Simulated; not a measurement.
## Relaxing cobalt (A15)

All numbers below come from DFT, revPBE, plane waves (420 eV) with PAW, scalar-relativistic. (PAW data from PBE, frozen cores regenerated.)

k-point mesh 6×6×6, Fermi-Dirac smearing 0.05 eV, starting moments 1.70 ×8 μB. Cell and atoms relax.

Starting structure:

```cif
data_structure
_symmetry_space_group_name_H-M 'P 1'
_symmetry_Int_Tables_number 1
_cell_length_a 4.4579
_cell_length_b 4.4579
_cell_length_c 4.4579
_cell_angle_alpha 90.000
_cell_angle_beta 90.000
_cell_angle_gamma 90.000
_cell_volume 88.59
loop_
_atom_site_label
_atom_site_type_symbol
_atom_site_fract_x
_atom_site_fract_y
_atom_site_fract_z
_atom_site_occupancy
Co1 Co 0.00000 0.00000 0.00000 1
Co2 Co 0.50000 0.50000 0.50000 1
Co3 Co 0.25000 0.00000 0.50000 1
Co4 Co 0.75000 0.00000 0.50000 1
Co5 Co 0.50000 0.25000 0.00000 1
Co6 Co 0.50000 0.75000 0.00000 1
Co7 Co 0.00000 0.50000 0.25000 1
Co8 Co 0.00000 0.50000 0.75000 1
```

**Question.** The pressure at the start is 5.4 GPa. By how much does the volume change?

**Answer.** From 11.07 to 11.37 Å³ per atom, 2.7 %. The final cell has a = 4.498 Å.

**Question.** How much energy does the relaxation gain?

**Answer.** 5.0 meV per atom.

Path of the relaxation (the plane waves are chosen anew near the end, which can shift the energy a little):

```tsv
step	E − E(final) (meV/atom)	V (Å³/atom)	P (GPa)	max force (eV/Å)
0	4.98	11.074	5.40	0.000
1	1.17	11.241	2.32	0.000
2	0.36	11.369	0.08	0.000
3	0.36	11.374	0.00	0.000
4	0.00	11.374	0.05	0.000
```

**Question.** Which magnetic state does it end in?

**Answer.** ferromagnetic, net 1.74 μB per atom; moments 1.82 ×6, 1.76 ×2 μB.

Time and hardware: the revPBE relaxation behind this (8 atoms in its input) took 62 s of wall time on 4 threads of Arm Neoverse N1, with a peak memory of 0.64 GiB. The command was `dft run input.yaml --threads 4 --pin off --max-ram 8192MiB --backend cpu --events-out ev --progress --plain --runs-dir out`. The host was shared, so the time is rough. The program was a development build.
